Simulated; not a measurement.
**TePt: levels along high-symmetry lines**

```yaml
crystal:
  lattice:
    - [4.11692, 0.00000, 0.00000]
    - [-2.05846, 3.56535, 0.00000]
    - [0.00000, 0.00000, 7.41801]
  atoms:
    - { symbol: Pt, position: [0.33333, 0.66667, 0.01066] }
    - { symbol: Pt, position: [0.66667, 0.33333, 0.51066] }
    - { symbol: Te, position: [0.33333, 0.66667, 0.36534] }
    - { symbol: Te, position: [0.66667, 0.33333, 0.86534] }
```

Atom numbers follow the list: Pt1, Pt2, Te3, Te4.

The cell was built from the wurtzite type and relaxed in the same program, and has space group P6_3mc; it needn't be a known or the stable phase.

Spin–orbit coupling is left out, though it moves levels of the heavy atoms by tenths of an eV or more.

Level of theory: DFT, PBE, all-electron LAPW, scalar-relativistic.

Numerical set-up: a Γ-centred 9×9×5 k mesh, Fermi–Dirac smearing of 0.03 eV, basis error target 1 meV/atom, no spin polarisation.

Points in fractions of the reciprocal vectors of this cell: Γ (0, 0, 0), M (0.5, 0, 0), K (0.333, 0.333, 0), A (0, 0, 0.5), L (0.5, 0, 0.5), H (0.333, 0.333, 0.5). The path joins them by straight lines in the order Γ–M–K–Γ–A–L–H–A–L; legs that retrace an earlier one aren't tabulated. Energies are in eV from the Fermi level.

Q: Is there a gap?

A: none: bands cross the Fermi level, a metal.

Q: List the levels between -5 and 5 eV at the symmetry points.

A: 
Γ: -4.72 (×2), -4.41 (×2), -2.96 (×2), -2.80, -2.76 (×2), 0.88 (×2), 1.55, 2.12, 2.52 (×2), 3.62
M: -4.66, -4.63, -4.23, -3.92, -3.22, -2.61 (×2), -2.55, -2.26, -2.17, -1.94, -1.04, -0.24, 1.11, 3.30, 4.20
K: -4.54, -4.40 (×2), -3.14, -3.01 (×2), -2.96, -2.11, -1.65 (×2), -0.80 (×2), -0.25, 3.90
A: -4.59 (×4), -2.84 (×4), -1.24 (×2), 1.59 (×4), 3.43 (×2)
L: -4.41 (×2), -4.33 (×2), -2.66 (×2), -2.59 (×2), -2.48 (×2), -0.70 (×2), 0.00 (×2), 3.22 (×2)
H: -4.93 (×2), -4.08 (×2), -3.03 (×2), -2.78 (×2), -2.08 (×2), -1.25 (×2), -0.22 (×2), 4.03 (×2)

Run time: the run behind this (4 atoms in its input) took 3.4 min of wall time on one thread (processor not recorded). The program was a development build.
